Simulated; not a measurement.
# NiAs-type MoSb

The computed numbers are results of PBE, scalar-relativistic (no spin polarisation) in a plane-wave PAW code at 420 eV, 10×10×6 k-mesh, Gaussian smearing of 0.05 eV. The datasets are the program's generated set soft_2.

```yaml
crystal:
  lattice:
    - [4.35830, 0.00000, 0.00000]
    - [-2.17915, 3.77439, 0.00000]
    - [0.00000, 0.00000, 5.25274]
  atoms:
    - { symbol: Mo, position: [0.00000, 0.00000, 0.00000] }
    - { symbol: Mo, position: [0.00000, 0.00000, 0.50000] }
    - { symbol: Sb, position: [0.33333, 0.66667, 0.25000] }
    - { symbol: Sb, position: [0.66667, 0.33333, 0.75000] }
```

This is a trial structure made by placing the elements on a prototype's sites, so it needn't be the stable form.

The cell has space group P6_3/mmc (read at 0.01 Å). In it the stress is 0.03, 0.03, -0.01, 0.00, 0.00, 0.00 GPa and the largest force component 0.000 eV/Å. Each change below starts from this cell, without further relaxation. Stress is in GPa, positive in compression, in the order xx, yy, zz, yz, xz, xy; energies are counted from the cell above and are free energies with the smearing's entropy, which match forces and stress in a metal.

Task: What happens when atom 1 (Mo) is moved by 0.05 Å along y?

Result: The energy changes by 11.6 meV per cell, and the force on it along the shift is -0.471 eV/Å (−F/u = 9.42 eV/Å²). Stress: 0.08, 0.16, -0.02, 0.05, 0.00, 0.00.
| atom | Fx (eV/Å) | Fy | Fz |
| --- | --- | --- | --- |
| Mo1 | 0.000 | -0.471 | -0.003 |
| Mo2 | 0.000 | 0.067 | 0.002 |
| Sb3 | 0.000 | 0.212 | 0.008 |
| Sb4 | 0.000 | 0.192 | -0.007 |
In a harmonic crystal the energy would rise by −½F·u = ½ × 9.42 × 0.05² eV = 11.8 meV, which matches.

Task: What happens when atom 3 (Sb) is moved by 0.02 Å along x?

Result: The energy changes by 1.8 meV per cell, and the force on it along the shift is -0.176 eV/Å (−F/u = 8.82 eV/Å²). Stress: 0.05, 0.04, 0.00, 0.00, 0.00, 0.41.
| atom | Fx (eV/Å) | Fy | Fz |
| --- | --- | --- | --- |
| Mo1 | 0.080 | 0.002 | -0.002 |
| Mo2 | 0.080 | 0.002 | 0.002 |
| Sb3 | -0.176 | -0.004 | 0.000 |
| Sb4 | 0.016 | 0.000 | 0.000 |
In a harmonic crystal the energy would rise by −½F·u = ½ × 8.82 × 0.02² eV = 1.8 meV, which matches.

Task: What stress follows from an engineering strain of -2 % in yy, atoms carried along?

Result: 1.57, 4.16, 2.29, 0.00, 0.00, 0.00 GPa; the energy changes by 22.0 meV per cell.
| atom | Fx (eV/Å) | Fy | Fz |
| --- | --- | --- | --- |
| Mo1 | 0.000 | 0.000 | 0.000 |
| Mo2 | 0.000 | 0.000 | 0.000 |
| Sb3 | 0.000 | 0.244 | 0.000 |
| Sb4 | 0.000 | -0.244 | 0.000 |
The change of the stress over the strain gives a clamped-atom stiffness of about 206 GPa for this component, a secant value that lies under the elastic constant in tension and over it in compression, by several per cent for each per cent of strain.
In a harmonic crystal the energy would rise by V(½Cε² − σ₀ε), with σ₀ the stress of the unstrained cell, = 22.6 meV, which matches.

Task: A single strain component, atoms carried along, gave the stress -5.38, -1.84, -2.85, 0.00, 0.00, 0.00. Which component, and about how large?

Result: An engineering strain of 3 % in xx; the energy changes by 44.3 meV per cell.

Task: All atoms and the cell are disturbed at random:
```xyz
4
Lattice="4.4197 0.0319 0.0334 -2.1822 3.7207 0.0212 0.0402 0.0528 5.2031" Properties=species:S:1:pos:R:3 pbc="T T T"
Mo   -0.1517    0.0272   -0.0369
Mo    0.0867    0.1755    2.5441
Sb    0.1448    2.3852    1.3105
Sb    2.2180    1.2439    4.0416
```
Give the energy change, the stress and the forces.

Result: 678.5 meV per cell; stress 1.05, 8.61, 4.83, -5.15, -0.54, 0.93 GPa.
| atom | Fx (eV/Å) | Fy | Fz |
| --- | --- | --- | --- |
| Mo1 | 1.887 | -0.608 | -0.113 |
| Mo2 | -0.672 | -2.769 | 0.791 |
| Sb3 | -0.787 | 2.599 | 0.064 |
| Sb4 | -0.429 | 0.778 | -0.741 |

Task: All atoms and the cell are disturbed at random:
```xyz
4
Lattice="4.3906 -0.0152 0.0543 -2.2085 3.7732 -0.0238 0.0654 0.0046 5.1679" Properties=species:S:1:pos:R:3 pbc="T T T"
Mo    0.0974    0.0190    0.0886
Mo    0.1023   -0.0855    2.5069
Sb   -0.1449    2.5730    1.1819
Sb    2.2255    1.2585    4.0048
```
Give the energy change, the stress and the forces.

Result: 611.2 meV per cell; stress 6.99, 3.94, 7.91, -0.41, -2.45, -3.70 GPa.
| atom | Fx (eV/Å) | Fy | Fz |
| --- | --- | --- | --- |
| Mo1 | -2.102 | 0.277 | -0.976 |
| Mo2 | -1.531 | 1.271 | 1.050 |
| Sb3 | 2.900 | -1.374 | 0.835 |
| Sb4 | 0.732 | -0.174 | -0.909 |

No spin–orbit coupling, a notable omission for heavy elements.

Run times: 7 timed runs behind this (PBE single point; inputs of 4 atoms) needed 9.1 to 39 s of wall time each (median 31 s), on 2 threads of Arm Neoverse V2. Launch command: `dft run input.yaml --threads 2 --pin off --max-ram 2662MiB --backend cpu --events-out ev --progress --plain --runs-dir out`. The hosts were shared, and the program was a development build.
